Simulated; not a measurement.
# Phonons of ZnAg in the L10 ordering

Question: is the lattice of ZnAg in the L10 ordering stable, and if so, what are its coupling constant and resistivity?

Method: DFT PBE, scalar-relativistic, plane waves, PAW.

The structure was built from a prototype and need not be the compound's stable phase.

### Step 1. The starting structure

The structure is tetragonal, space group P4/mmm (No. 123). The conventional cell has a = 2.835 Å, b = 2.835 Å, c = 4.010 Å, α = 90.00°, β = 90.00°, γ = 90.00°. Nearest to Ag lie 4 Ag at 2.84 Å and 8 Zn at 2.84 Å. Nearest to Zn lie 4 Zn at 2.84 Å and 8 Ag at 2.84 Å. Farther neighbours are not listed.

### Step 2. Relaxing cell and atoms

Lattice constant and positions set the bands and the force constants, so the cell is relaxed first.

input.yaml reads:

```yaml
crystal:
  lattice:
    - [2.83519, 0.0, 0.0]
    - [0.0, 2.83519, 0.0]
    - [0.0, 0.0, 4.00961]
  atoms:
    - { symbol: Ag, position: [0.0, 0.0, 0.0] }
    - { symbol: Zn, position: [0.5, 0.5, 0.5] }
kpoints:
  mp_grid: { grid: [10, 10, 8] }
hamiltonian:
  xc: pbe
scf:
  occupations: { method: gaussian, width: 0.1 }
output:
  forces: true
  stress: true
  eigenvalues: true
relax:
  adjacent_minimum: "off"
  f_tol: 0.005
  max_steps: 80
  cell: { stress_tol: 0.05 }
```

Run with:

```bash
$ dft run input.yaml --threads 4 --pin off --max-ram 8192MiB --backend cpu --events-out ev --progress --plain --runs-dir out
```

Numbers of over 12 decimals in the logs are rounded to 6 here.

The log of the run:

```text
Engine: dft, aarch64-unknown-linux-gnu
Pseudopotentials: kind: paw
Pseudopotential: Ag, paw, valence charge 19, recommended cutoff 420 eV (normal), Ag.paw
Pseudopotential: Zn, paw, valence charge 12, recommended cutoff 420 eV (normal), Zn.paw
Functional definition: PBE
  parameter kappa = 0.804
  parameter beta = 0.066725
  exchange = pbe_x(kappa = kappa, mu = beta*pi^2/3)
  correlation = pbe_c(beta = beta)
Crystal: 2 atoms, lattice volume = 32.230 Å³
Basis set: ecut = 420 eV, 633 PW (Γ), exchange–correlation on 40×40×54 points (8 copies of the dense FFT grid, shifted against one another)
Bands: 20, of which v1, the nominal top of the filled ones, is band 16 counted from 1 (15 counted from 0)
Symmetry: 16 space group operations
Space group: P4/mmm (ITA 123), of the structure as read, at distance tolerance 3.2e-5 Å
k-points: 105 of 800
Non-local potential: Ag, projectors of the file, l = 0: 3, l = 1: 2, l = 2: 2, l = 3: 1
Non-local potential: Zn, projectors of the file, l = 0: 2, l = 1: 2, l = 2: 3, l = 3: 1
PAW form: soft (Blöchl's): semilocal exchange-correlation on the pseudo side does not see the compensation charge
PAW one-centre angular grid: Ag, 590 points (default); XC on 64 Gauss nodes
PAW one-centre angular grid: Zn, 590 points (default); XC on 64 Gauss nodes
Initial density: superposition of atomic densities (neutral atoms: chi_scale 0, normalization atom), corrected by the library's trained network
Initial wavefunctions: pseudopotential atomic-orbital guess
Functional: x = pbe(κ = 0.804, μ = 0.219515), c = pbe(β = 0.066725)
SCF iter   1: F=—  HF=-10909.643368 eV  |F-HF|=—  |Δ(HF+E_count)|=         —  Δρ=1.47e-3  dr2=4.68e-4  ethr=1.77e-3  ⟨swp⟩=5.1  Hψ=8689  notcnv=0
preconditioner: auto → none  [metal: Δε(μ)=0.067 eV  Ē_g=12.648 eV  σ=0.100 eV  W_gap=0.36  n_scr=6 (ndim 8)  ℏωp=31.4 eV  f_vac=0.000  D(μ)=0.80/eV (n_scr^D=2)  sad-step TF]
SCF iter   2: F=—  HF=-10909.644127 eV  |F-HF|=—  |Δ(HF+E_count)|=   7.59e-4  Δρ=7.80e-4  dr2=1.44e-4  ethr=1.51e-6  ⟨swp⟩=2.3  Hψ=4236  notcnv=0
SCF iter   3: F=—  HF=-10909.644165 eV  |F-HF|=—  |Δ(HF+E_count)|=   3.74e-5  Δρ=4.80e-4  dr2=1.02e-4  ethr=4.63e-7  ⟨swp⟩=2.1  Hψ=3122  notcnv=0
SCF iter   4: F=—  HF=-10909.644137 eV  |F-HF|=—  |Δ(HF+E_count)|=   2.74e-5  Δρ=1.31e-4  dr2=2.53e-6  ethr=3.28e-7  ⟨swp⟩=2.1  Hψ=3124  notcnv=0
SCF iter   5: F=—  HF=-10909.644134 eV  |F-HF|=—  |Δ(HF+E_count)|=   3.00e-6  Δρ=5.40e-5  dr2=7.02e-7  ethr=8.17e-9  ⟨swp⟩=2.0  Hψ=2916  notcnv=0
SCF iter   6: F=—  HF=-10909.644134 eV  |F-HF|=—  |Δ(HF+E_count)|=   3.71e-8  Δρ=1.66e-5  dr2=1.21e-7  ethr=2.26e-9  ⟨swp⟩=2.0  Hψ=3487  notcnv=0
SCF iter   7: F=-10909.644134 eV  HF=-10909.644134 eV  |F-HF|=1.43e-9  |Δ(HF+E_count)|=   3.39e-8  Δρ=4.50e-6  dr2=3.89e-9  ethr=3.23e-10  ⟨swp⟩=4.8  Hψ=6983  notcnv=0
SCF 1 converged in 7 iterations: F = -10909.644134 eV  dr2 = 3.89e-9
  greatest PAW one-centre occupation: 1.000 electrons in one spin orbital (limit 2), on the Ag atom at site 0 (counted from 0), in its partial waves of l = 0
relax step   1: F+E_penalty+E_count = -10909.64413419 eV  Δ(F+E_penalty+E_count) = +0.000e0 eV  max|allowed force component| = 2.081e-29 eV/Å  Δτ_max = 0.0000 Å  P = +0.928 GPa  Ω = 32.230 Å³  (7 SCF iters, dr2 threshold 1.00e-7 eV, accepted)
Crystal: 2 atoms, lattice volume = 32.643 Å³
Basis set: ecut = 420 eV, 641 PW (Γ), exchange–correlation on 40×40×54 points (8 copies of the dense FFT grid, shifted against one another)
Initial density: handed on by an earlier stage of this run
Initial wavefunctions: those handed on with the density
iter 1 solved again at ethr=1.90e-6 eV; its pass at ethr=3.10e-3 eV (dr2=5.89e-4 eV) is discarded
SCF iter   1: F=—  HF=-10909.649172 eV  |F-HF|=—  |Δ(HF+E_count)|=         —  Δρ=1.44e-3  dr2=7.44e-4  ethr=1.90e-6  ⟨swp⟩=2.1  Hψ=12854  notcnv=0
preconditioner: auto → Kerker (q_TF=auto, 2.705 Å⁻¹)  [metal: Δε(μ)=0.085 eV  Ē_g=12.562 eV  σ=0.100 eV  W_gap=0.44  n_scr=14 (ndim 8)  ℏωp=31.2 eV  f_vac=0.000  D(μ)=0.81/eV (n_scr^D=2)]
SCF iter   2: F=—  HF=-10909.649015 eV  |F-HF|=—  |Δ(HF+E_count)|=   1.57e-4  Δρ=6.58e-4  dr2=1.33e-4  ethr=1.90e-6  ⟨swp⟩=2.5  Hψ=3098  notcnv=0
SCF iter   3: F=—  HF=-10909.648996 eV  |F-HF|=—  |Δ(HF+E_count)|=   1.97e-5  Δρ=2.98e-4  dr2=2.33e-5  ethr=4.28e-7  ⟨swp⟩=1.2  Hψ=2204  notcnv=0
SCF iter   4: F=—  HF=-10909.648995 eV  |F-HF|=—  |Δ(HF+E_count)|=   2.25e-7  Δρ=1.84e-4  dr2=6.21e-6  ethr=7.50e-8  ⟨swp⟩=2.3  Hψ=3565  notcnv=0
SCF iter   5: F=—  HF=-10909.648992 eV  |F-HF|=—  |Δ(HF+E_count)|=   3.50e-6  Δρ=4.52e-5  dr2=3.76e-7  ethr=2.00e-8  ⟨swp⟩=2.0  Hψ=3142  notcnv=0
SCF iter   6: F=-10909.648992 eV  HF=-10909.648992 eV  |F-HF|=1.08e-8  |Δ(HF+E_count)|=   7.19e-8  Δρ=8.79e-6  dr2=2.29e-8  ethr=6.45e-10  ⟨swp⟩=5.0  Hψ=9298  notcnv=0
SCF 2 converged in 6 iterations: F = -10909.648992 eV  dr2 = 2.29e-8
relax step   2: F+E_penalty+E_count = -10909.64899199 eV  Δ(F+E_penalty+E_count) = -4.858e-3 eV  max|allowed force component| = 1.578e-30 eV/Å  Δτ_max = 0.0000 Å  P = -0.376 GPa  Ω = 32.643 Å³  energy of the carried Pulay correction = -2.304e-4 eV  (6 SCF iters, dr2 threshold 2.00e-7 eV, accepted)
Crystal: 2 atoms, lattice volume = 32.745 Å³
iter 1 solved again at ethr=1.34e-6 eV; its pass at ethr=3.10e-3 eV (dr2=4.16e-4 eV) is discarded
SCF iter   1: F=—  HF=-10909.655428 eV  |F-HF|=—  |Δ(HF+E_count)|=         —  Δρ=1.38e-3  dr2=3.71e-4  ethr=1.34e-6  ⟨swp⟩=2.4  Hψ=14309  notcnv=0
preconditioner: auto → Kerker (q_TF=auto, 2.704 Å⁻¹)  [metal: Δε(μ)=0.071 eV  Ē_g=12.513 eV  σ=0.100 eV  W_gap=0.38  n_scr=14 (ndim 8)  ℏωp=31.1 eV  f_vac=0.000  D(μ)=0.81/eV (n_scr^D=2)]
SCF iter   2: F=—  HF=-10909.655375 eV  |F-HF|=—  |Δ(HF+E_count)|=   5.25e-5  Δρ=8.31e-4  dr2=1.48e-4  ethr=1.20e-6  ⟨swp⟩=1.0  Hψ=2100  notcnv=0
SCF iter   3: F=—  HF=-10909.655353 eV  |F-HF|=—  |Δ(HF+E_count)|=   2.23e-5  Δρ=3.20e-4  dr2=1.81e-5  ethr=4.79e-7  ⟨swp⟩=2.2  Hψ=3580  notcnv=0
SCF iter   4: F=—  HF=-10909.655340 eV  |F-HF|=—  |Δ(HF+E_count)|=   1.29e-5  Δρ=1.06e-4  dr2=1.66e-6  ethr=5.83e-8  ⟨swp⟩=2.2  Hψ=3359  notcnv=0
SCF iter   5: F=—  HF=-10909.655341 eV  |F-HF|=—  |Δ(HF+E_count)|=   4.97e-7  Δρ=3.10e-5  dr2=2.15e-7  ethr=5.34e-9  ⟨swp⟩=2.3  Hψ=3517  notcnv=0
SCF iter   6: F=-10909.655341 eV  HF=-10909.655341 eV  |F-HF|=3.93e-10  |Δ(HF+E_count)|=   1.41e-8  Δρ=6.40e-6  dr2=9.31e-9  ethr=6.45e-10  ⟨swp⟩=5.5  Hψ=9415  notcnv=0
SCF 3 converged in 6 iterations: F = -10909.655341 eV  dr2 = 9.31e-9
relax step   3: F+E_penalty+E_count = -10909.65534069 eV  Δ(F+E_penalty+E_count) = -6.349e-3 eV  max|allowed force component| = 1.688e-28 eV/Å  Δτ_max = 0.0000 Å  P = -0.714 GPa  Ω = 32.745 Å³  energy of the carried Pulay correction = -2.958e-4 eV  (6 SCF iters, dr2 threshold 2.00e-7 eV, accepted)
[... from here on, the SCF cycles and remarks between the steps are left out ...]
relax step   4: F+E_penalty+E_count = -10909.67763905 eV  Δ(F+E_penalty+E_count) = -2.230e-2 eV  max|allowed force component| = 1.535e-28 eV/Å  Δτ_max = 0.0000 Å  P = +0.038 GPa  Ω = 32.429 Å³  energy of the carried Pulay correction = -1.473e-4 eV  (6 SCF iters, dr2 threshold 2.00e-7 eV, accepted)
relax step   5: F+E_penalty+E_count = -10909.67789691 eV  Δ(F+E_penalty+E_count) = -2.579e-4 eV  max|allowed force component| = 1.676e-30 eV/Å  Δτ_max = 0.0000 Å  P = +0.412 GPa  Ω = 32.217 Å³  energy of the carried Pulay correction = -5.450e-5 eV  (6 SCF iters, dr2 threshold 2.00e-7 eV, accepted)
relax step   6: F+E_penalty+E_count = -10909.67813319 eV  Δ(F+E_penalty+E_count) = -2.363e-4 eV  max|allowed force component| = 1.775e-30 eV/Å  Δτ_max = 0.0000 Å  P = -0.148 GPa  Ω = 32.406 Å³  energy of the carried Pulay correction = -1.598e-4 eV  (5 SCF iters, dr2 threshold 2.00e-7 eV, accepted)
relax step   7: F+E_penalty+E_count = -10909.67797325 eV  Δ(F+E_penalty+E_count) = +1.599e-4 eV  max|allowed force component| = 1.578e-30 eV/Å  Δτ_max = 0.0000 Å  P = -0.027 GPa  Ω = 32.353 Å³  energy of the carried Pulay correction = -1.340e-4 eV  (5 SCF iters, dr2 threshold 1.42e-7 eV, rejected (line search))
relax step   8: F+E_penalty+E_count = -10909.67821876 eV  Δ(F+E_penalty+E_count) = -8.557e-5 eV  max|allowed force component| = 1.814e-29 eV/Å  Δτ_max = 0.0000 Å  P = +0.016 GPa  Ω = 32.346 Å³  energy of the carried Pulay correction = -1.276e-4 eV  (8 SCF iters, accepted)
relax step   9: F+E_penalty+E_count = -10909.67908807 eV  Δ(F+E_penalty+E_count) = -8.693e-4 eV  max|allowed force component| = 1.657e-29 eV/Å  Δτ_max = 0.0000 Å  P = +0.047 GPa  Ω = 32.346 Å³  stress off target by 9.85e-2 GPa  SCF on the basis re-selected at this cell (its energy is not comparable with the rows above)  (7 SCF iters)
relax step  10: F+E_penalty+E_count = -10909.67911172 eV  Δ(F+E_penalty+E_count) = -2.365e-5 eV  max|allowed force component| = 1.533e-28 eV/Å  Δτ_max = 0.0000 Å  P = +0.004 GPa  Ω = 32.359 Å³  energy of the carried Pulay correction = -7.473e-6 eV  (4 SCF iters, dr2 threshold 2.42e-8 eV, accepted)
iter 1 solved again at ethr=2.16e-8 eV; its pass at ethr=3.10e-3 eV (dr2=6.70e-6 eV) is discarded
SCF iter   1: F=—  HF=-10909.679119 eV  |F-HF|=—  |Δ(HF+E_count)|=         —  Δρ=6.41e-6  dr2=7.38e-9  ethr=2.16e-8  ⟨swp⟩=3.1  Hψ=14937  notcnv=0
SCF iter   2: F=—  HF=-10909.679117 eV  |F-HF|=—  |Δ(HF+E_count)|=   1.94e-6  Δρ=3.87e-6  dr2=3.22e-9  ethr=2.38e-11  ⟨swp⟩=2.0  Hψ=3577  notcnv=0
SCF iter   3: F=—  HF=-10909.679117 eV  |F-HF|=—  |Δ(HF+E_count)|=   1.19e-9  Δρ=1.42e-6  dr2=1.95e-10  ethr=1.04e-11  ⟨swp⟩=2.0  Hψ=3274  notcnv=0
SCF iter   4: F=—  HF=-10909.679117 eV  |F-HF|=—  |Δ(HF+E_count)|=  5.20e-10  Δρ=5.75e-7  dr2=8.29e-11  ethr=1.00e-12  ⟨swp⟩=2.0  Hψ=3043  notcnv=0
SCF iter   5: F=-10909.679117 eV  HF=-10909.679117 eV  |F-HF|=1.82e-12  |Δ(HF+E_count)|=  3.64e-12  Δρ=8.97e-8  dr2=1.68e-12  ethr=1.00e-12  ⟨swp⟩=4.0  Hψ=9440  notcnv=0
SCF 11 converged in 5 iterations: F = -10909.679117 eV  dr2 = 1.68e-12
relax step  11: F+E_penalty+E_count = -10909.67911681 eV  Δ(F+E_penalty+E_count) = -5.095e-6 eV  max|allowed force component| = 1.507e-28 eV/Å  Δτ_max = 0.0000 Å  P = +0.004 GPa  Ω = 32.359 Å³  stress off target by 1.35e-2 GPa  SCF on the basis re-selected at this cell (its energy is not comparable with the rows above)  (5 SCF iters)
basis re-selected at this cell: Δ(F+E_penalty+E_count) = -5.095e-6 eV, ΔP = -0.000 GPa vs the last step (what re-selecting the basis moved, of the pressure what is left beyond the Pulay correction that the steps carried, after the strain that the cell walked since its last selection, with what the two solves' SCF thresholds leave and, on support functions, any second-order correction that the steps lacked; it is no m [...]
SCF converged after 5 iterations
Free energy (F): -10909.679117 eV
Harris-Foulkes:  -10909.679117 eV  (|F-HF|=1.82e-12)
Internal energy: -10909.675693 eV  (E = F + TS)
E sigma→0 (E₀):  -10909.677405 eV
Entropy (-TS):   -0.003424 eV (-1.712 meV/atom)
Fermi energy:    14.494713 eV
--- Per-component energies (eV) ---
  E_band       = -206.832977
  E_kinetic    = 657.512882
  E_local      = -3831.067309  (includes V_loc(G=0)·N_el)
  E_nonlocal   = 691.267568
  E_hartree    = 1683.730868
  E_xc         = -322.406916
  E_vxc        = -287.342319  (∫ρ·V_xc dr)
  E_paw        = -5727.598193  (= ΣΔE_a)
  E_vpaw       = -804.665501  (= ΣTr[D̂ρ^β])
  E_aug_tail   = -0.000063  (compensation charges beyond the density's cutoff)
  E_ewald      = -4061.114531
  E_smearing   = -0.003424  (= −TS)
  E_closure    = -0.000000  (closes the sum)
  Σ components = -10909.679117   (vs F -10909.679117, Δ=0.00e0)
--- Forces (eV/Å), atoms counted from 1 ---
  atom   1  Ag    -0.00000000    -0.00000000     0.00000000
  atom   2  Zn     0.00000000     0.00000000     0.00000000
  max |Σ_I F_I| component: 2.29e-28 eV/Å
--- Stress (GPa, compression-positive) ---
       -0.000525      -0.000000      -0.000000
       -0.000000      -0.000525      -0.000000
       -0.000000      -0.000000       0.013529
  P = ⅓ Tr σ = 0.0042 GPa (0.042 kbar)
--- Band table (eV; the first three rows and the last of 105) ---
  k-point 0: bands = [... 12 lower, 10.2015, 10.2015, 10.3519, 17.4057, 21.1092, 21.1092, 22.3311, 26.3453]
  k-point 1: bands = [... 12 lower, 10.1226, 10.1226, 10.3415, 16.0016, 21.4467, 21.4467, 24.0781, 26.2763]
  k-point 2: bands = [... 12 lower, 9.9375, 9.9375, 10.3162, 13.7577, 22.4028, 22.4028, 26.1020, 26.6503]
  k-point 104: bands = [... 12 lower, 10.4118, 10.8298, 16.1962, 18.4905, 18.4905, 18.6934, 18.6934, 18.8776]
--- Relaxed structure (9 steps of the walk, 8 accepted, 2 SCFs on fresh bases) ---
  F+E_penalty+E_count = -10909.67911681 eV   max|allowed force component| = 1.507e-28 eV/Å   (the final SCF, on the basis selected at the relaxed cell)
  cell:  # Å, volume = 32.3592 Å³
    - [3.048198, 0, 0.0]
    - [0, 3.048198, 0.0]
    - [0.0, 0.0, 3.482663]
  atoms:
    - { symbol: Ag, position: [0, 0, 0.0] }
    - { symbol: Zn, position: [0.5, 0.5, 0.500000] }
```

Run time: 14 s. Hardware: 4 threads of Arm Neoverse V1, shared host; peak memory 0.39 GiB; 50 s of CPU time.

Relaxation path:

```csv
step,energy less that of the first step (eV),largest force component (eV/Å),pressure (GPa),volume (Å³)
1,0.0000,0.0000,0.93,32.23
2,-0.0049,0.0000,-0.38,32.64
3,-0.0112,0.0000,-0.71,32.74
4,-0.0335,0.0000,0.04,32.43
5,-0.0338,0.0000,0.41,32.22
6,-0.0340,0.0000,-0.15,32.41
7,-0.0338,0.0000,-0.03,32.35
8,-0.0341,0.0000,0.02,32.35
9*,-0.0350,0.0000,0.05,32.35
10,-0.0350,0.0000,0.00,32.36
11*,-0.0350,0.0000,0.00,32.36
```

Relaxation steps marked * repeat the geometry before them on a plane-wave basis chosen anew for their cell, so energy and pressure can jump there. Relaxation step 7 was tried and not accepted.

The run keeps the 16 symmetry operations that it works with, so distortions that break them were not tested.

```csv
cell as run,before,after,change
a (Å),2.835,3.048,+7.5 %
b (Å),2.835,3.048,+7.5 %
c (Å),4.010,3.483,-13.1 %
volume (Å³/atom),16.12,16.18,+0.4 %
```

The relaxed structure:

```
Ag Zn
1.0
     3.04820    0.00000    0.00000
     0.00000    3.04820    0.00000
     0.00000    0.00000    3.48266
Ag Zn
1 1
Direct
  0.00000 0.00000 0.00000
  0.50000 0.50000 0.50000
```

Numbers from this step:

```yaml
pressure: 0.004160 GPa
volume_per_atom: 16.18 Å³
metallic_on_mesh: yes
gap_on_the_k_mesh: 0 eV
```

The largest force is now zero by symmetry and the largest stress component 0.014 GPa.

### Step 3. Tight relaxation

No force is left; the cell is relaxed once more with another smearing and tight thresholds.

input.yaml, the sections that differ from step 2:

```yaml
crystal:
  lattice:
    - [3.0481978602, 0.0, 0.0]
    - [0.0, 3.0481978602, 0.0]
    - [0.0, 0.0, 3.4826631299]
  atoms:
    - { symbol: Ag, position: [0.0, 0.0, 0.0] }
    - { symbol: Zn, position: [0.5, 0.5, 0.5] }
scf:
  occupations: { method: methfessel_paxton, width: 0.2 }
relax:
  adjacent_minimum: "off"
  f_tol: 0.001
  max_steps: 60
  cell: { stress_tol: 0.01 }
# kpoints, hamiltonian, output: as in step 2
```

The log of the run:

```text
[the first part of the log is left out]
  E_hartree    = 1683.831297
  E_xc         = -322.406540
  E_vxc        = -287.341894  (∫ρ·V_xc dr)
  E_paw        = -5727.601168  (= ΣΔE_a)
  E_vpaw       = -804.671556  (= ΣTr[D̂ρ^β])
  E_aug_tail   = -0.000063  (compensation charges beyond the density's cutoff)
  E_ewald      = -4060.989479
  E_smearing   = -0.000895  (= −TS)
  E_closure    = -0.000000  (closes the sum)
  Σ components = -10909.677872   (vs F -10909.677872, Δ=0.00e0)
[...]
--- Stress (GPa, compression-positive) ---
       -0.004770       0.000000       0.000000
        0.000000      -0.004770       0.000000
        0.000000       0.000000      -0.005039
  P = ⅓ Tr σ = -0.0049 GPa (-0.049 kbar)
--- Band table (eV; the first three rows and the last of 105) ---
[...]
--- Relaxed structure (3 steps of the walk, 3 accepted, 1 SCFs on fresh bases) ---
[...]
cell:  # Å, volume = 32.3611 Å³
    - [3.046809, 0, 0.0]
    - [0, 3.046809, 0.0]
    - [0.0, 0.0, 3.486042]
  atoms:
    - { symbol: Ag, position: [0, 0, 0.0] }
    - { symbol: Zn, position: [0.500000, 0.500000, 0.5] }
```

It took 4.7 s on 4 threads; peak memory 0.39 GiB; 17 s of CPU time.

Little changed from the start: no atom moved by 0.005 Å and no cell edge by 0.1 %.

This step gave:

```
pressure : -0.004860 GPa
```

The largest force is now zero by symmetry and the largest stress component 0.0050 GPa, small enough for phonons.

[end of part 1 of 3]

[Logs are printed without paths, hosts, clocks, repeated set-up lines and the standing remarks that a program may print on its own settings, such as how far it seeks lower states.]

[Hosts, paths, dates, database ids (printed as entryN), source tags and the programs' standing remarks are cut or masked in the printed files.]
